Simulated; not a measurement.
# Structure optimisation: strontium, hcp

The calculation used DFT, RPBE, plane waves (420 eV) with PAW, scalar-relativistic. (PAW data from PBE, frozen cores regenerated.)

k-point mesh 9×9×5, Fermi-Dirac smearing 0.1 eV, no spin polarisation. Cell and atoms relax.

Starting structure:

```yaml
crystal:
  lattice:
    - [4.3025266259, 0.0, 0.0]
    - [-2.1512633129, 3.7260973585, 0.0]
    - [0.0, 0.0, 7.0260259801]
  atoms:
    - { symbol: Sr, position: [0.3333333333, 0.6666666667, 0.25] }
    - { symbol: Sr, position: [0.6666666667, 0.3333333333, 0.75] }
hamiltonian:
  xc: rpbe
  pseudopotentials:
    kind: paw
    paw:
      Sr: "pseudopotentials/Sr.paw"
basis:
  ecutwfc: 420
  fft_grid_basis: typed
kpoints:
  mp_grid: { grid: [9, 9, 5], shift: [0, 0, 0] }
magnetization:
  spin_polarized: false
scf:
  occupations: { method: fermi_dirac, width: 0.1 }
relax:
  max_steps: 60
  f_tol: 0.01
  cell: {}
```

Q: The pressure at the start is 0.5 GPa. By how much does the volume change?

A: From 56.32 to 58.72 Å³ per atom, 4.3 %. The final cell has a = 4.357 Å, c = 7.142 Å (c/a = 1.639).

Q: How much energy does the relaxation gain?

A: 3.8 meV per atom.

Path of the relaxation (the plane waves are chosen anew near the end, which can shift the energy a little):

```
step  E − E(final) (meV/atom)  V (Å³/atom)  P (GPa)  max force (eV/Å)
   0                     3.77       56.319     0.50             0.000
   1                     1.58       57.178     0.31             0.000
   2                     0.04       58.715     0.01             0.000
   3                     0.00       58.715     0.01             0.000
```

Cost: the RPBE relaxation behind this (2 atoms in its input) took 6.3 s (wall time) on 2 threads of Arm Neoverse V1. The host was shared, and the program was a development build.
